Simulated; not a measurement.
MgF2 on the sites of the fluorite structure (relaxed group Fm-3m) was relaxed with 3 functionals, cell and atoms free, the symmetry of the start kept (meshes: PBE 8×8×8, r2SCAN 8×8×8, PBEsol 8×8×8). The cell comes from a prototype generator: it can be a known phase or a hypothetical one. Spin polarisation is off.

The PBE result:
```
Mg F
1.0
     0.00000    2.49941    2.49941
     2.49941    0.00000    2.49941
     2.49941    2.49941    0.00000
Mg F
1 2
Direct
  0.00000 0.00000 0.00000
  0.75000 0.75000 0.75000
  0.25000 0.25000 0.25000
```

Space group Fm-3m (No. 225), cubic; a = 4.999 Å in the conventional setting, 10.41 Å³ an atom. Mg has 8 F at 2.16 Å; F has 4 Mg at 2.16 Å.

Problem. Order the functionals by the relaxed volume, smallest first.
A. PBE
B. PBEsol
C. r2SCAN

Solution. C (9.94 Å³/atom), B (10.03 Å³/atom), A (10.41 Å³/atom).

Problem. How does the cell change with PBEsol?

Solution. a = 4.937 Å; the volume differs by -3.6 % from PBE's. Mg is surrounded by 8 F at 2.14 Å; F is surrounded by 4 Mg at 2.14 Å.

Problem. How does the cell change with r2SCAN?

Solution. a = 4.923 Å; the volume differs by -4.5 % from PBE's. Mg has 8 F at 2.13 Å; F has 4 Mg at 2.13 Å.

Problem. Held at the r2SCAN cell, what mean stress does PBE find, and does its sign point to its own minimum?

Solution. Yes. PBE +5.30 GPa, and its relaxed volume is +4.7 % from r2SCAN's. Compression counts positive, so a positive stress asks for a larger cell.

Wall times with 3 atoms in the input: PBE band structure, 0.8 s; PBE relaxation, 1.9 s; PBEsol relaxation, 2.2 s; r2SCAN relaxation, 4.9 s. They ran on 2 threads of AMD EPYC 7R13 (Zen 3). Launch command: `dft run input.yaml --threads 2 --pin off --max-ram 20275MiB --backend cpu --events-out ev --progress --plain --runs-dir out`. The times give a sense of scale, and aren't a controlled comparison. The hosts were shared with other jobs. The program was a development build.
